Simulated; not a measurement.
**Settings compared: PtPb**

Run with:

```bash
dft run input.yaml --threads 1 --pin off --max-ram 2560MiB --backend cpu --events-out ev --progress --plain --runs-dir out
```

Input:

```yaml
crystal:
  lattice:
    - [4.7285, 0.0, 0.0]
    - [0.0, 4.7285, 0.0]
    - [0.0, 0.0, 4.534404]
  atoms:
    - { symbol: Pt, position: [0.0, 0.5, 0.5] }
    - { symbol: Pt, position: [0.5, 0.0, 0.5] }
    - { symbol: Pb, position: [0.0, 0.0, 0.0] }
    - { symbol: Pb, position: [0.5, 0.5, 0.0] }
  symmetry: { tolerance: 0.0003 }
kpoints:
  mp_grid: { grid: [4, 4, 4], shift: [0, 0, 0] }
magnetization:
  spin_polarized: false
scf:
  occupations: { method: fermi_dirac }
hamiltonian:
  pseudopotentials: { kind: paw }
  xc: pbe
basis:
  ecutwfc: 420
output:
  forces: true
  stress: true
  eigenvalues: true
```

Origin of the cell: a known structure type with other elements, at an estimated volume, so it need not be a known compound.

The smearing width isn't typed, so it takes its default of 0.1 eV.

Output of this run (shortened):

```
Pseudopotentials: kind: paw
Pseudopotential: Pt, paw, valence charge 18, recommended cutoff 420 eV (normal), Pt.paw
Pseudopotential: Pb, paw, valence charge 14, recommended cutoff 420 eV (normal), Pb.paw
Functional definition: PBE
  exchange = pbe_x(kappa = kappa, mu = beta*pi^2/3)
  correlation = pbe_c(beta = beta)
Crystal: 4 atoms, lattice volume = 101.383 Å³
Basis set: ecut = 420 eV, 1991 PW (Γ), exchange–correlation on 64×64×64 points (8 copies of the dense FFT grid, shifted against one another)
Bands: 39, of which v1, the nominal top of the filled ones, is band 32 counted from 1 (31 counted from 0)
Symmetry: 32 space group operations
Space group: P4/mmm (ITA 123), of the structure as read, at distance tolerance 1.4e-3 Å
k-points: 18 of 64
[… 4 lines left out …]
Initial density: superposition of atomic densities (neutral atoms: chi_scale 0, normalization atom), corrected by the library's trained network
Functional: x = pbe(κ = 0.804, μ = 0.219515), c = pbe(β = 0.066725)
SCF iter   1: F=—  HF=-48857.742994 eV  Δρ=2.67e-3  dr2=6.65e-3  defer=1
SCF iter   2: F=—  HF=-48857.743523 eV  Δρ=1.58e-3  dr2=2.88e-3  defer=2
SCF iter   3: F=—  HF=-48857.743113 eV  Δρ=3.13e-4  dr2=2.63e-4  defer=2
SCF iter   4: F=—  HF=-48857.743065 eV  Δρ=9.90e-5  dr2=1.66e-5  defer=2
SCF iter   5: F=—  HF=-48857.743031 eV  Δρ=3.39e-5  dr2=2.45e-6  defer=2
SCF iter   6: F=—  HF=-48857.743031 eV  Δρ=1.37e-5  dr2=2.99e-7  defer=2
SCF iter   7: F=-48857.743031 eV  HF=-48857.743031 eV  Δρ=3.45e-6  dr2=2.18e-8
SCF 1 converged in 7 iterations: F = -48857.743031 eV  dr2 = 2.18e-8
SCF converged after 7 iterations
Free energy (F): -48857.743031 eV
Harris-Foulkes:  -48857.743031 eV  (|F-HF|=2.15e-9)
Internal energy: -48857.624837 eV  (E = F + TS)
E sigma→0 (E₀):  -48857.683934 eV
Entropy (-TS):   -0.118194 eV (-29.548 meV/atom)
Fermi energy:    12.444371 eV
--- Per-component energies (eV) ---
  E_band       = -618.621534
  E_kinetic    = 1846.397642
  E_local      = -6184.386862  (includes V_loc(G=0)·N_el)
  E_nonlocal   = 1103.484647
  E_hartree    = 2363.811151
  E_xc         = -959.736149
  E_vxc        = -863.087616  (∫ρ·V_xc dr)
  E_paw        = -39720.589832  (= ΣΔE_a)
  E_vpaw       = -1248.654116  (= ΣTr[D̂ρ^β])
  E_aug_tail   = 0.000516  (compensation charges beyond the density's cutoff)
  E_ewald      = -7306.605949
  E_smearing   = -0.118194  (= −TS)
  Σ components = -48857.743031   (vs F -48857.743031, Δ=0.00e0)
--- Forces (eV/Å), atoms counted from 1 ---
  atom   1  Pt     0.000000    -0.000000    -0.000000
  atom   2  Pt     0.000000    -0.000000    -0.000000
  atom   3  Pb     0.000000    -0.000000    -0.000000
  atom   4  Pb     0.000000    -0.000000    -0.000000
  max |Σ_I F_I| component: 0.0 eV/Å
--- Stress (GPa, compression-positive) ---
       -7.181657      -0.000000       0.000000
       -0.000000      -7.181657       0.000000
        0.000000       0.000000     -13.512692
  P = ⅓ Tr σ = -9.2920 GPa (-92.920 kbar)
```

The same input was run again with these changes:

1. `scf.lower_state_search` default → "off"
2. `scf.occupations.method` fermi_dirac → methfessel_paxton; `scf.occupations.width` default → 0.05; `hamiltonian.xc` pbe → hse06
3. `basis.ecutwfc` 420 → "14.7 Ry"

```
 run        end  SCF iterations  P (GPa)  max force component (eV/Å)  moment (μB)  ΔE(σ→0) (meV/atom)
base  converged               7    -9.29                       0.000            –                   0
   1  converged               7    -9.29                       0.000            –                0.00
   2  converged              22   -11.58                       0.000            –                   –
   3  converged               8    -8.24                       0.000            –             7642.57
```

Energies are compared only where functional, datasets, charge and starting cell are the same.

Not properties of the system: run 3 (too coarse or loose: `basis.ecutwfc` = "14.7 Ry").

Caveats of the base run: no moments, though an odd count or open d shells may carry them; no spin-orbit coupling, though heavy elements are present; the k mesh is coarse if the cell is a metal.

Run 2: the exchange threshold is loose for a stress.
Run 3: the cutoff lies below the datasets' advice.

The base run ran for 2 s on 1 thread of Intel(R) Xeon(R) Platinum 8559C (Emerald Rapids), on a shared host, peak memory 0.43 GiB, from the program's own first density.
